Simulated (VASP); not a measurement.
**InP in VASP 6.6.1, single-point calculation**

INCAR

```
LASPH = .TRUE.
LWAVE = .FALSE.
NSW = 0
PREC = Accurate
NBANDS = 16
LREAL = .FALSE.
EDIFF = 1E-7
IBRION = -1
GGA = PE
ENCUT = 520
SIGMA = 0.1
IVDW = 12
ISIF = 2
LCHARG = .FALSE.
NELM = 73
ISMEAR = -4
```

KPOINTS

```
KPOINTS created by Atomic Simulation Environment
0
Gamma
8 8 8
0 0 0
```

POSCAR

```
In P
 1.0000000000000000
     0.0667556006000000    2.9537876380000001    2.9537876380000001
     2.9537876380000001    0.0667556006000000    2.9537876380000001
     3.0205432386000002    3.0205432386000002    0.0000000000000000
 In  P
   1   1
Cartesian
  0.0000000000000000  0.0000000000000000  0.0220193341740513
  1.5102716193000001  1.5102716193000001  1.4548744848259485
```

The recommended PBE PAW datasets give the neutral cell 18 valence electrons.

Command

```
mpirun -np 1 vasp_std
```

OSZICAR

```
N       E                     dE             d eps       ncg     rms          rms(c)
DAV:   1     0.113186784649E+03    0.11319E+03   -0.84209E+03  3064   0.124E+03
DAV:   2    -0.108012176815E+01   -0.11427E+03   -0.10958E+03  3376   0.300E+02
DAV:   3    -0.859492066536E+01   -0.75148E+01   -0.74780E+01  3920   0.752E+01
DAV:   4    -0.879003801299E+01   -0.19512E+00   -0.19505E+00  3936   0.131E+01
DAV:   5    -0.880002753448E+01   -0.99895E-02   -0.99893E-02  4576   0.258E+00    0.547E+00
DAV:   6    -0.841090462948E+01    0.38912E+00   -0.62187E-01  4872   0.126E+01    0.329E+00
DAV:   7    -0.838382946820E+01    0.27075E-01   -0.15762E-01  4336   0.306E+00    0.123E+00
DAV:   8    -0.838430609891E+01   -0.47663E-03   -0.14947E-02  3800   0.142E+00    0.305E-01
DAV:   9    -0.838493368458E+01   -0.62759E-03   -0.13092E-03  3872   0.388E-01    0.148E-01
DAV:  10    -0.838507886688E+01   -0.14518E-03   -0.23192E-04  4576   0.188E-01    0.962E-02
DAV:  11    -0.838515744144E+01   -0.78575E-04   -0.11121E-04  3704   0.881E-02    0.364E-02
DAV:  12    -0.838515700189E+01    0.43955E-06   -0.76454E-06  3704   0.280E-02    0.108E-02
DAV:  13    -0.838515751761E+01   -0.51572E-06   -0.16113E-06  3976   0.631E-03    0.762E-03
DAV:  14    -0.838515765628E+01   -0.13867E-06   -0.20778E-07  4016   0.359E-03    0.285E-03
DAV:  15    -0.838515770285E+01   -0.46573E-07   -0.23839E-08  3096   0.150E-03
   1 F= -.89965369E+01 E0= -.89965369E+01  d E =0.000000E+00
```

Standard output (part)

```
POSCAR found type information on POSCAR InP
 POSCAR found :  2 types and       2 ions
 LDA part: xc-table for (Slater+PW92), standard interpolation
 POSCAR, INCAR and KPOINTS ok, starting setup
 WAVECAR not read
 entering main loop
```

From OUTCAR

```
k-points           NKPTS =     95   k-points in BZ     NKDIM =     95   number of bands    NBANDS=     16

   NELECT =      18.0000    total number of electrons

   dimension x,y,z NGX =    32 NGY =   32 NGZ =   32
   dimension x,y,z NGXF=    64 NGYF=   64 NGZF=   64

  energy-cutoff  :      520.00
  volume of cell :       51.52
      direct lattice vectors                 reciprocal lattice vectors
     0.066755601  2.953787638  2.953787638    -0.173188241  0.173188241  0.169274187
     2.953787638  0.066755601  2.953787638     0.173188241 -0.173188241  0.169274187
     3.020543239  3.020543239  0.000000000     0.165533138  0.165533138 -0.169274187

 k-points in reciprocal lattice and weights: KPOINTS created by Atomic Simulation Env
   0.00000000  0.00000000  0.00000000       0.002
   0.12500000  0.00000000  0.00000000       0.008
   0.25000000  0.00000000  0.00000000       0.008
   0.37500000  0.00000000  0.00000000       0.008
   0.50000000  0.00000000  0.00000000       0.004
   0.12500000  0.12500000  0.00000000       0.004
   0.25000000  0.12500000  0.00000000       0.008
   0.37500000  0.12500000  0.00000000       0.008
   ...

 E-fermi :   5.1471

 k-point     1 :       0.0000    0.0000    0.0000
  band No.  band energies     occupation
      1      -9.2055      2.00000
      2      -9.2052      2.00000
      3      -9.2021      2.00000
      4      -9.0645      2.00000
      5      -9.0636      2.00000
      6      -6.4193      2.00000
      7       4.8034      2.00000
      8       4.9180      2.00000
      9       5.0865      2.00000
     10       5.4932      0.00000
     11       8.8050      0.00000
     12       9.0731      0.00000
     13       9.2798      0.00000
     14      13.4272      0.00000
     15      14.3425      0.00000
     16      14.3708      0.00000

 k-point     2 :       0.1250    0.0000    0.0000
  band No.  band energies     occupation
      1      -9.2243      2.00000
      2      -9.1973      2.00000
      3      -9.1947      2.00000
      4      -9.0641      2.00000
      5      -9.0641      2.00000
      6      -6.2406      2.00000
      7       3.4963      2.00000
      8       4.6193      2.00000
      9       4.7912      2.00000
     10       6.4122      0.00000
     11       9.1010      0.00000
     12       9.2706      0.00000
     13       9.4280      0.00000
     14      13.6306      0.00000
     15      13.7235      0.00000
     16      14.2402      0.00000

 k-point     3 :       0.2500    0.0000    0.0000
  band No.  band energies     occupation
      1      -9.2674      2.00000
      2      -9.1811      2.00000
      3      -9.1792      2.00000
      4      -9.0629      2.00000
      5      -9.0603      2.00000
      6      -5.7412      2.00000
      7       1.6505      2.00000
      8       4.2556      2.00000
      9       4.4077      2.00000
     10       6.5185      0.00000
     11       9.5716      0.00000
     12       9.7093      0.00000
     13      10.3126      0.00000
     14      13.3030      0.00000
     15      13.6021      0.00000
     16      13.9604      0.00000

 ...

  Total      -0.15007    -0.15007    -0.16920    -0.62898     0.00000     0.00000
  in kB      -4.66712    -4.66712    -5.26220   -19.56141     0.00000     0.00000
  external pressure =       -4.87 kB  Pullay stress =        0.00 kB

 POSITION                                       TOTAL-FORCE (eV/Angst)
 -----------------------------------------------------------------------------------
      3.02054      3.02054      0.02202         0.000000      0.000000      0.012511
      1.51027      1.51027      1.45487        -0.000000     -0.000000     -0.012511
 -----------------------------------------------------------------------------------
    total drift:                                0.000000      0.000000      0.000204

  FREE ENERGIE OF THE ION-ELECTRON SYSTEM (eV)
  ---------------------------------------------------
  free  energy   TOTEN  =        -8.9965368588 eV

  energy  without entropy=       -8.9965368588  energy(sigma->0) =       -8.99653686
```

It converged. Results: gap between bands v and c on the k mesh 0.41 eV; least direct gap on the k mesh 0.41 eV; pressure -0.5 GPa; largest force 0.01 eV/Å. Band v is the last that the valence electrons fill when counted band by band, and c is the next.

On sound settings PBE gives a gap of 0.41 eV on its mesh and a pressure of 1.6 GPa for the intended cell.

The run took about 73 s on one core of a shared host (Intel Xeon Platinum 8488C) and held 0.22 GiB at most.
